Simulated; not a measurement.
Input and command of a plane-wave DFT calculation:

```yaml
crystal:
  lattice:
    - [1.643667535, -2.0154806626, 0.0]
    - [1.643667535, 2.0154806626, 0.0]
    - [0.0, 0.0, 2.491932806]
  atoms:
    - { symbol: Li, position: [0.0, 0.0, 0.0] }
    - { symbol: O, position: [0.5, 0.5, 0.5], spin: 1.03 }
basis:
  ecutwfc: 420
kpoints:
  mp_grid: { grid: [22, 22, 22] }
hamiltonian:
  xc: pbe
scf:
  occupations: { method: gaussian, width: 0.1 }
output:
  forces: true
  stress: true
  eigenvalues: true
  populations: true
magnetization:
  spin_polarized: true
relax:
  adjacent_minimum: "off"
  f_tol: 0.01
  max_steps: 80
  cell: { stress_tol: 0.05 }
```

```bash
dft run input.yaml --threads 1 --pin off --max-ram 2560MiB --backend cpu --events-out ev --progress --plain --runs-dir out
```

Processor: Intel(R) Xeon(R) 6975P-C (Granite Rapids), 1 thread, on a host shared with other jobs.

Task: How long does it run, and how much memory does it take?

Result: About 2.4 min on 1 thread of Intel(R) Xeon(R) 6975P-C (Granite Rapids) (shared host), peak memory 0.82 GiB. It solves 10 bands at 1596 k points (the mesh reduced by the symmetry that the task leaves, which can be less than the crystal's) with about 327 plane waves (on the last cell), in 46 SCF iterations over 8 ionic steps.
